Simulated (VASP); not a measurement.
A run of VASP 6.6.1 is set up as follows.

The input INCAR:

```
SYSTEM = TaO2
PREC = Accurate
ENCUT = 520
EDIFF = 1E-7
ISMEAR = -1
SIGMA = 0.05
LREAL = .FALSE.
LASPH = .TRUE.
NELM = 100
ALGO = Normal
ISIF = 2
LWAVE = .FALSE.
LCHARG = .FALSE.
GGA = PE
NBANDS = 18
```

KPOINTS

```
regular mesh
0
G
  10 10 10
  0 0 0
```

File POSCAR:

```
TaO2
1.0
    1.5180300000      0.8764300000      4.6784700000
   -1.5180300000      0.8764300000      4.6784700000
    0.0000000000     -1.7528700000      4.6784700000
Ta O
1 2
Direct
    0.5000000000      0.5000000000      0.5000000000
    0.7538900000      0.7538900000      0.7538900000
    0.2461100000      0.2461100000      0.2461100000
```

Potentials or basis: VASP PAW PBE potentials, release 64 (Ta_pv, O).

The run is started by

```bash
$ cat potpaw_PBE.64/Ta_pv/POTCAR potpaw_PBE.64/O/POTCAR > POTCAR
$ mpirun -np 1 vasp_std > vasp.out
```

Problem. Estimate the largest force.

Solution. 0.042 eV/Å.

Problem. Predict the band gap on the k mesh.

Solution. None (metal or under the smearing width).

Forces in eV/Å, atoms in the order of the input:
```
Ta   0.000  0.000  0.000
O    0.000  0.000 -0.042
O    0.000  0.000  0.042
```

Caveat: an odd number of electrons without spin polarisation forces a metal; a magnetic or distorted state may lie lower. Spin-orbit coupling is left out, which matters for the levels of Ta.

Time and hardware: the PBE single point behind this (3 atoms in its input) needed 2.1 min of wall time on one MPI rank of Intel Xeon Platinum 8375C (Ice Lake). The host was shared with other jobs, which can slow a run.
